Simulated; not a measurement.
Theory: DFT PBE, scalar-relativistic, plane waves, PAW. Settings: cutoff 420 eV, Γ-centred meshes spaced at most about 0.3 Å⁻¹ (2π included), Gaussian smearing. No spin polarisation.

Temperature and zero-point effects are left out.

Question: Order these relaxed structures of AlIn3N4 by energy, lowest first, with the energy over the lowest of them.
A.

```xyz
8
Lattice="4.5881 0.0000 0.0000 0.0000 4.5881 0.0000 0.0000 0.0000 4.5881" Properties=species:S:1:pos:R:3 pbc="T T T"
Al    0.0000    0.0000    0.0000
In    0.0000    2.2940    2.2940
In    2.2940    2.2940    0.0000
In    2.2940    0.0000    2.2940
N     2.2940    0.0000    0.0000
N     0.0000    0.0000    2.2940
N     2.2940    2.2940    2.2940
N     0.0000    2.2940    0.0000
```

B.

```xyz
8
Lattice="3.2320 -4.5749 0.0000 3.2320 4.5749 0.0000 0.0000 0.0000 3.2342" Properties=species:S:1:pos:R:3 pbc="T T T"
Al    0.0000    0.0000    0.0000
In    3.2320    0.0000    0.0000
In    1.6160   -2.2875    1.6171
In    1.6160    2.2875    1.6171
N     3.2320   -2.4738    0.0000
N     4.9485    0.0000    1.6171
N     3.2320    2.4738    0.0000
N     1.5155    0.0000    1.6171
```

C.

```xyz
8
Lattice="4.8783 0.0000 0.0000 0.0000 4.8783 0.0000 0.0000 0.0000 4.8783" Properties=species:S:1:pos:R:3 pbc="T T T"
Al    0.0000    0.0000    0.0000
In    0.0000    2.4392    2.4392
In    2.4392    0.0000    2.4392
In    2.4392    2.4392    0.0000
N     1.1166    1.1166    3.7618
N     1.1166    3.7618    1.1166
N     3.7618    1.1166    1.1166
N     3.7618    3.7618    3.7618
```

Answer: C (0 meV/atom), B (287 meV/atom), A (344 meV/atom). Forms: C P-43m; B Cmmm; A Pm-3m. Counting N atoms around Al and In (those within 1.25 times the shortest such distance or 1.15 times the sum of covalent radii; the shortest distance is added where it is long for a bond): C has Al 4, In 4; B has Al 6, In 6; A has Al 6 from 2.3 Å, In 6. All come from invented guesses.

Cells relaxed within their symmetry can be saddle points. Some candidate types were left out of the draw beforehand, so a known form may be missing.
